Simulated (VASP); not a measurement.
Input of a VASP 6.6.1 run:

INCAR

```
SYSTEM = F
AGGAC = 1.0 ; AGGAX = 1.0
ALDAC = 0.0 ; ALDAX = 1.0
ALGO = Normal ; EDIFF = 1E-7
EDIFFG = -0.02 ; ENCUT = 400
GGA = B5 ; IBRION = 2
ISIF = 2 ; ISMEAR = 0
LASPH = .True. ; LCHARG = .False.
LREAL = .False. ; LWAVE = .False.
NELM = 60 ; NSW = 40
PREC = Accurate ; SIGMA = 0.01
```

Contents of KPOINTS:

```
k-points
0
Gamma
  1 1 1
  0 0 0
```

The input POSCAR:

```
F
1.0
   11.0000000000      0.0000000000      0.0000000000
    0.0000000000     10.0000000000      0.0000000000
    0.0000000000      0.0000000000     10.0000000000
F
2
Direct
    0.4481000000      0.5233400000      0.4739000000
    0.5542636400      0.4808600000      0.5329000000
```

Potentials or basis: VASP PAW PBE potentials, release 64 (F_s).

Command:

```sh
$ cat potpaw_PBE.64/F_s/POTCAR > POTCAR
$ mpirun -np 1 vasp_gam > vasp.out
```

Question: Predict the energy gained by relaxing.

Answer: 90.7 meV/atom.

Question: Predict the gap between the frontier levels.

Answer: 2.90 eV.

Final structure:
```
F
1.0
    11.00000    0.00000    0.00000
     0.00000   10.00000    0.00000
     0.00000    0.00000   10.00000
F
2
Direct
  0.44457 0.52475 0.47194
  0.55779 0.47945 0.53486
```

 BLYP gaps usually lie below the measured ones, often by a third to a half.

Timing: the BLYP relaxation behind this (2 atoms in its input) took 12 min on one MPI rank of AMD EPYC 9R45 (Zen 5). The host was shared with other jobs.
